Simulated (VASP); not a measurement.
Write the native input for VASP 6.6.1 that does the following.

- Task: band structure
- Functional: BLYP
- Potentials or basis: VASP PAW PBE potentials, release 64 (Ba_sv, Cu)
- Cutoff: 520 eV
- k mesh: 8 × 8 × 8
- Occupations: fermi-dirac, width 0.05 eV
- Spin: no spin polarisation
- Further INCAR settings: ALGO = Fast; EDIFF = 1e-07

The structure of BaCu lies in POSCAR:

```
BaCu
1.0
    0.0000000000      2.9875659200      2.9875659200
    2.9875659200      0.0000000000      2.9875659200
    2.9875659200      2.9875659200      0.0000000000
Ba Cu
1 1
Direct
    0.0000000000      0.0000000000      0.0000000000
    0.5000000000      0.5000000000      0.5000000000
```

The cell was built by a generator and needn't be a form met in nature.

These files were run (other wordings do the same):

INCAR

```
SYSTEM = BaCu
AGGAC = 1.0
AGGAX = 1.0
ALDAC = 0.0
ALDAX = 1.0
ALGO = Fast
EDIFF = 1E-7
ENCUT = 520
GGA = B5
ISIF = 2
ISMEAR = -1
LASPH = .True.
LCHARG = .False.
LMAXMIX = 4
LREAL = .False.
LWAVE = .False.
NELM = 60
PREC = Accurate
SIGMA = 0.05
```

KPOINTS

```
k-points
0
Gamma
  8 8 8
  0 0 0
```

KPOINTS_OPT

```
path GXWKGLUWLK,UX
10
line-mode
reciprocal
 0.0000000000  0.0000000000  0.0000000000  G
 0.5000000000  0.0000000000  0.5000000000  X

 0.5000000000  0.0000000000  0.5000000000  X
 0.5000000000  0.2500000000  0.7500000000  W

 0.5000000000  0.2500000000  0.7500000000  W
 0.3750000000  0.3750000000  0.7500000000  K

 0.3750000000  0.3750000000  0.7500000000  K
 0.0000000000  0.0000000000  0.0000000000  G

 0.0000000000  0.0000000000  0.0000000000  G
 0.5000000000  0.5000000000  0.5000000000  L

 0.5000000000  0.5000000000  0.5000000000  L
 0.6250000000  0.2500000000  0.6250000000  U

 0.6250000000  0.2500000000  0.6250000000  U
 0.5000000000  0.2500000000  0.7500000000  W

 0.5000000000  0.2500000000  0.7500000000  W
 0.5000000000  0.5000000000  0.5000000000  L

 0.5000000000  0.5000000000  0.5000000000  L
 0.3750000000  0.3750000000  0.7500000000  K

 0.6250000000  0.2500000000  0.6250000000  U
 0.5000000000  0.0000000000  0.5000000000  X
```

Potentials or basis: VASP PAW PBE potentials, release 64 (Ba_sv, Cu).

The run is started by

```console
$ cat potpaw_PBE.64/Ba_sv/POTCAR potpaw_PBE.64/Cu/POTCAR > POTCAR
$ mpirun -np 1 vasp_std > vasp.out
```

Results of the run:

* Pressure: 15.2 GPa
* Band gap along the path: none (metal or under the smearing width)

Caveat: the PAW data sets were made with another functional, which shifts forces and pressure a little; spin-orbit coupling is left out, which moves the levels of the heavy elements.

It took 110 s on 1 thread of Intel(R) Xeon(R) Platinum 8488C (Sapphire Rapids) (shared host), peak memory 0.2 GiB.
